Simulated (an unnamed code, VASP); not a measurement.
**InSe in two plane-wave programs**

Aim: how closely do two programs agree when they are given the same cell, functional and k mesh? The cell is taken from a series of runs on this material, whose earlier steps may have relaxed, scaled, displaced or heated it; both programs get it as it stands.

Program: the unnamed code. Level of theory: plane waves, with VASP 6.6.1 beside it; PBEsol, spin-orbit coupling. Results are calculated unless marked as measured.

### 1. Starting point

The cell holds 8 atoms: 4 In and 4 Se. Its edges and angles: a = 3.947 Å, b = 3.947 Å, c = 51.700 Å, α = 90.0°, β = 90.0°, γ = 120.0°. It derives from In1Se1. Vacuum lies along c.

### 2. VASP: single point, PBEsol, spin-orbit coupling

With cell and atoms fixed, the geometry can't cause a difference; cores, projectors, grids and the points listed under the comparison can.

Lines of VASP's logs that name or quote its potential files are left out.

INCAR

```
SYSTEM = InSe
PREC = Accurate
ENCUT = 400
EDIFF = 1E-06
NELM = 200
ISMEAR = 0
SIGMA = 0.01
LREAL = .FALSE.
ALGO = Normal
GGA = PS
LNONCOLLINEAR = .TRUE.
MAGMOM = 0 0 0 0 0 0 0 0 0 0 0 0 0 0 0 0 0 0 0 0 0 0 0 0
NBANDS = 94
GGA_COMPAT = .FALSE.
LASPH = .TRUE.
LSORBIT = .TRUE.
LORBIT = 11
LWAVE = .FALSE.
LCHARG = .FALSE.
ISIF = 2
LDIPOL = .TRUE.
IDIPOL = 3
DIPOL = 0.5 0.5 0.5
LVHAR = .TRUE.
EFERMI = MIDGAP
NELMDL = -8
KPAR = 2
```

POSCAR

```
InSe
1.0
    3.9470669109      0.0000000000      0.0000000000
   -1.9735334554      3.4182602153      0.0000000000
    0.0000000000      0.0000000000     51.7000000000
In Se
4 4
Direct
    0.3333333333      0.6666666667      0.4407504161
    0.3333333333      0.6666666667      0.3875115262
    0.3333333333      0.6666666667      0.6124884738
    0.3333333333      0.6666666667      0.5592495839
    0.6666666666      0.3333333334      0.4659187991
    0.6666666666      0.3333333334      0.3623337815
    0.6666666666      0.3333333334      0.6376662185
    0.6666666666      0.3333333334      0.5340812009
```

KPOINTS

```
Automatic mesh
0
Gamma
6 6 1
0 0 0
```

Potentials, in the order of the species: In_d and Se (PBE family, release 64).

The run is started by

```console
$ mpirun -np 2 vasp_ncl
```

Numbers of over 12 decimals in the logs are rounded to 6 here.

Output:

```text
[banner, memory and clock lines left out]
running    2 mpi-ranks, on    1 nodes
 distrk:  each k-point on    1 cores,    2 groups
 distr:  one band on    1 cores,    1 groups

 POSCAR found type information on POSCAR InSe
 POSCAR found :  2 types and       8 ions
|                                                                             |
|               ----> ADVICE to this user running VASP <----                  |
|                                                                             |
|     You enforced a specific xc type in the INCAR file but a different       |
|     [... a line on the potential file left out ...]
|     I HOPE YOU KNOW WHAT YOU ARE DOING!                                     |
|                                                                             |

 LDA part: xc-table for (Slater+PW92), standard interpolation
|                                                                             |
|           W    W    AA    RRRRR   N    N  II  N    N   GGGG   !!!           |
|           W    W   A  A   R    R  NN   N  II  NN   N  G    G  !!!           |
|           W    W  A    A  R    R  N N  N  II  N N  N  G       !!!           |
|           W WW W  AAAAAA  RRRRR   N  N N  II  N  N N  G  GGG   !            |
|           WW  WW  A    A  R   R   N   NN  II  N   NN  G    G                |
|           W    W  A    A  R    R  N    N  II  N    N   GGGG   !!!           |
|                                                                             |
|     One of the lattice vectors is very long (>50 A), but AMIN is rather     |
|     large. This can spoil convergence since charge sloshing might occur     |
|     along the long lattice vector. If problems with convergence are         |
|     observed, try to decrease AMIN to a smaller value (e.g. 0.01).          |
|     Note: This warning only applies if the self-consistency cycle is        |
|     used.                                                                   |
|                                                                             |

 POSCAR, INCAR and KPOINTS ok, starting setup
 FFT: planning ... GRIDC
 FFT: planning ... GRID_SOFT
 FFT: planning ... GRID
 WAVECAR not read
 entering main loop
       N       E                     dE             d eps       ncg     rms          rms(c)
DAV:   1     0.628560295776E+03    0.62856E+03   -0.27239E+04  2344   0.109E+03
DAV:   2     0.470027550689E+02   -0.58156E+03   -0.56929E+03  2244   0.309E+02
DAV:   3    -0.287371079740E+02   -0.75740E+02   -0.74929E+02  2344   0.152E+02
DAV:   4    -0.321187760870E+02   -0.33817E+01   -0.33692E+01  2242   0.345E+01
DAV:   5    -0.322347033699E+02   -0.11593E+00   -0.11587E+00  2408   0.628E+00
DAV:   6    -0.322406105433E+02   -0.59072E-02   -0.59068E-02  3012   0.127E+00
DAV:   7    -0.322407698373E+02   -0.15929E-03   -0.15929E-03  2944   0.193E-01
DAV:   8    -0.322407768630E+02   -0.70257E-05   -0.70254E-05  2866   0.389E-02    0.960E+00
DAV:   9    -0.313597876178E+02    0.88099E+00   -0.14691E+00  2478   0.188E+01    0.598E+00
DAV:  10    -0.312943908477E+02    0.65397E-01   -0.10800E+00  2712   0.679E+00    0.176E+00
DAV:  11    -0.312870826979E+02    0.73081E-02   -0.10624E-01  2568   0.317E+00    0.108E+00
DAV:  12    -0.312841631349E+02    0.29196E-02   -0.23460E-02  2624   0.118E+00    0.647E-01
DAV:  13    -0.312844154707E+02   -0.25234E-03   -0.57012E-03  2394   0.535E-01    0.192E-01
DAV:  14    -0.312844467866E+02   -0.31316E-04   -0.57103E-04  2648   0.245E-01    0.914E-02
[...]
DAV:  21    -0.312846529046E+02   -0.77031E-04   -0.43887E-06  1596   0.104E-02    0.247E-03
DAV:  22    -0.312846973138E+02   -0.44409E-04   -0.22249E-06  1556   0.603E-03    0.114E-03
DAV:  23    -0.312847092546E+02   -0.11941E-04   -0.22576E-07  1440   0.450E-03    0.105E-03
DAV:  24    -0.312847283769E+02   -0.19122E-04   -0.40178E-07  1412   0.317E-03    0.900E-04
DAV:  25    -0.312847357897E+02   -0.74129E-05   -0.17859E-07  1408   0.221E-03    0.501E-04
DAV:  26    -0.312847380098E+02   -0.22201E-05   -0.20606E-08  1232   0.197E-03    0.510E-04
DAV:  27    -0.312847434459E+02   -0.54361E-05   -0.61758E-08  1306   0.136E-03    0.319E-04
DAV:  28    -0.312847440374E+02   -0.59152E-06   -0.33702E-08  1344   0.815E-04
   1 F= -.31284744E+02 E0= -.31284744E+02  d E =0.000000E+00  mag=     0.0000     0.0000    -0.0000
```

Parts of OUTCAR (step 2):

```text
ion  position               nearest neighbor table
   1  0.333  0.667  0.441-   5 2.62   5 2.62   5 2.62   2 2.75
   2  0.333  0.667  0.388-   6 2.62   6 2.62   6 2.62   1 2.75
   3  0.333  0.667  0.612-   7 2.62   7 2.62   7 2.62   4 2.75
   4  0.333  0.667  0.559-   8 2.62   8 2.62   8 2.62   3 2.75
   5  0.667  0.333  0.466-   1 2.62   1 2.62   1 2.62
   6  0.667  0.333  0.362-   2 2.62   2 2.62   2 2.62
   7  0.667  0.333  0.638-   3 2.62   3 2.62   3 2.62
   8  0.667  0.333  0.534-   4 2.62   4 2.62   4 2.62

  LATTYP: Found a hexagonal cell.
 ALAT       =     3.9470669109
 C/A-ratio  =    13.0983338178

 Subroutine GETGRP returns: Found 12 space group operations
 (whereof 12 operations were pure point group operations)

The static configuration has the point symmetry D_3h.

 Found     10 irreducible k-points:

   k-points           NKPTS =     10   k-points in BZ     NKDIM =     10   number of bands    NBANDS=     94

   dimension x,y,z NGX =    28 NGY =   28 NGZ =  350
   dimension x,y,z NGXF=    56 NGYF=   56 NGZF=  700

   ENCUT  =  400.0 eV  29.40 Ry    5.42 a.u.   6.44  6.44 84.31*2*pi/ulx,y,z

   NELECT =      76.0000    total number of electrons

 k-points in reciprocal lattice and weights: Automatic mesh
   0.00000000  0.00000000  0.00000000       0.028
   0.16666667  0.00000000  0.00000000       0.083
  -0.16666667  0.00000000  0.00000000       0.083
   0.33333333 -0.00000000  0.00000000       0.083
  -0.33333333  0.00000000  0.00000000       0.083
   0.50000000  0.00000000  0.00000000       0.083
   0.16666667  0.16666667  0.00000000       0.167
   0.33333333  0.16666667  0.00000000       0.167
  -0.33333333 -0.16666667  0.00000000       0.167
   0.33333333  0.33333333  0.00000000       0.056

 dipolmoment           0.000000      0.000000     -0.000000 electrons x Angstroem

 average (electrostatic) potential at core
       1-103.1306       2-103.1093       3-103.1093       4-103.1306       5 -60.1450
       6 -60.0999       7 -60.0999       8 -60.1450

 E-fermi :  -1.9732

 k-point     1 :       0.0000    0.0000    0.0000
  band No.  band energies     occupation
    ...
     72      -3.0890      1.00000
     73      -3.0472      1.00000
     74      -3.0472      1.00000
     75      -2.6572      1.00000
     76      -2.6572      1.00000
     77      -1.3188      0.00000
     78      -1.3188      0.00000
     79      -0.8173      0.00000
     80      -0.8173      0.00000
     81      -0.0434      0.00000
    ...

 k-point     2 :       0.1667    0.0000    0.0000
  band No.  band energies     occupation
    ...
     72      -3.5202      1.00000
     73      -3.2096      1.00000
     74      -3.2096      1.00000
     75      -2.6276      1.00000
     76      -2.6276      1.00000
     77      -0.3199      0.00000
     78      -0.3199      0.00000
     79       0.0275      0.00000
     80       0.0275      0.00000
     81       0.5940      0.00000
    ...

 k-point     3 :      -0.1667    0.0000    0.0000
  band No.  band energies     occupation
    ...
     72      -3.5202      1.00000
     73      -3.2096      1.00000
     74      -3.2096      1.00000
     75      -2.6276      1.00000
     76      -2.6276      1.00000
     77      -0.3199      0.00000
     78      -0.3199      0.00000
     79       0.0275      0.00000
     80       0.0275      0.00000
     81       0.5940      0.00000
    ...

  Total        1.9940391      1.9940391      1.5755060      0.0000000      0.0000000      0.0000000
  in kB        4.5800910      4.5800910      3.6187659      0.0000000      0.0000000      0.0000000
  external PRESSURE =       4.2596493 kB  Pullay stress =       0.0000000 kB

  energy-cutoff  :      400.00
  volume of cell :      697.54
      direct lattice vectors                 reciprocal lattice vectors
     3.947066911  0.000000000  0.000000000     0.253352685  0.146273241  0.000000000
    -1.973533455  3.418260215  0.000000000     0.000000000  0.292546482  0.000000000
     0.000000000  0.000000000 51.700000000     0.000000000  0.000000000  0.019342360

 POSITION                                       TOTAL-FORCE (eV/Angst)
 -----------------------------------------------------------------------------------
     -0.00000      2.27884     22.78680         0.000000     -0.000000     -0.046916
     -0.00000      2.27884     20.03435        -0.000000     -0.000000     -0.019716
     -0.00000      2.27884     31.66565        -0.000000      0.000000      0.019716
     -0.00000      2.27884     28.91320         0.000000     -0.000000      0.046916
      1.97353      1.13942     24.08800         0.000000      0.000000      0.011007
      1.97353      1.13942     18.73266        -0.000000     -0.000000     -0.083796
      1.97353      1.13942     32.96734        -0.000000     -0.000000      0.083796
      1.97353      1.13942     27.61200         0.000000      0.000000     -0.011007
 -----------------------------------------------------------------------------------
    total drift:                                0.000002     -0.000001      0.000000

  FREE ENERGIE OF THE ION-ELECTRON SYSTEM (eV)
  ---------------------------------------------------
  free  energy   TOTEN  =       -31.2847440374 eV

  energy  without entropy=      -31.2847440374  energy(sigma->0) =      -31.28474404

 vacuum level on the upper side and lower side of the slab         3.077         3.077

 Spin-Orbit-Coupling matrix elements
 Ion:    1  E_soc:     -0.0718984
 Ion:    2  E_soc:     -0.0718609
 Ion:    3  E_soc:     -0.0718609
 Ion:    4  E_soc:     -0.0718984
 Ion:    5  E_soc:     -0.0410698
 Ion:    6  E_soc:     -0.0410882
 Ion:    7  E_soc:     -0.0410882
 Ion:    8  E_soc:     -0.0410698

 total charge
# of ion       s       p       d       tot
------------------------------------------
    1        0.858   0.700   9.888  11.446
    2        0.856   0.700   9.888  11.445
    3        0.856   0.700   9.888  11.445
    4        0.858   0.700   9.888  11.446
    5        1.476   2.336   0.025   3.836
    6        1.473   2.339   0.024   3.836
    7        1.473   2.339   0.024   3.836
    8        1.476   2.336   0.025   3.836
--------------------------------------------------
tot          9.325  12.151  39.650  61.126

 magnetization (x)
# of ion       s       p       d       tot
------------------------------------------
    1        0.000   0.000   0.000   0.000
    2       -0.000  -0.000   0.000  -0.000
    3        0.000   0.000  -0.000   0.000
    4       -0.000   0.000  -0.000  -0.000
    5        0.000   0.000  -0.000  -0.000
    6        0.000   0.000   0.000   0.000
    7       -0.000   0.000  -0.000  -0.000
    8       -0.000   0.000  -0.000  -0.000
--------------------------------------------------
tot         -0.000   0.000  -0.000  -0.000

 magnetization (y)
# of ion       s       p       d       tot
------------------------------------------
    1        0.000  -0.000   0.000  -0.000
    2        0.000   0.000   0.000   0.000
    3        0.000   0.000   0.000   0.000
    4        0.000   0.000   0.000   0.000
    5        0.000   0.000   0.000   0.000
    6        0.000   0.000   0.000   0.000
    7       -0.000   0.000  -0.000  -0.000
    8        0.000   0.000   0.000   0.000
--------------------------------------------------
tot          0.000   0.000  -0.000   0.000

 magnetization (z)
# of ion       s       p       d       tot
------------------------------------------
    1       -0.000  -0.000   0.000  -0.000
    2       -0.000   0.000   0.000  -0.000
    3       -0.000   0.000   0.000  -0.000
    4        0.000  -0.000   0.000  -0.000
    5        0.000   0.000   0.000   0.000
    6       -0.000   0.000   0.000   0.000
    7       -0.000  -0.000   0.000  -0.000
    8        0.000   0.000   0.000   0.000
--------------------------------------------------
tot         -0.000   0.000   0.000  -0.000

[... 3 further parts left out ...]
```

(Continued in part 2 of 2.)

[Lines on the potential files, build, host, timing and source positions are cut from VASP's logs without a mark.]

[Logs are printed without paths, hosts, clocks, repeated set-up lines and the standing remarks that a program may print on its own settings, such as how far it seeks lower states.]

[Hosts, paths, dates, database ids (printed as entryN), source tags and the programs' standing remarks are cut or masked in the printed files.]

[VASP runs that did not converge can be left out without a line of their own.]
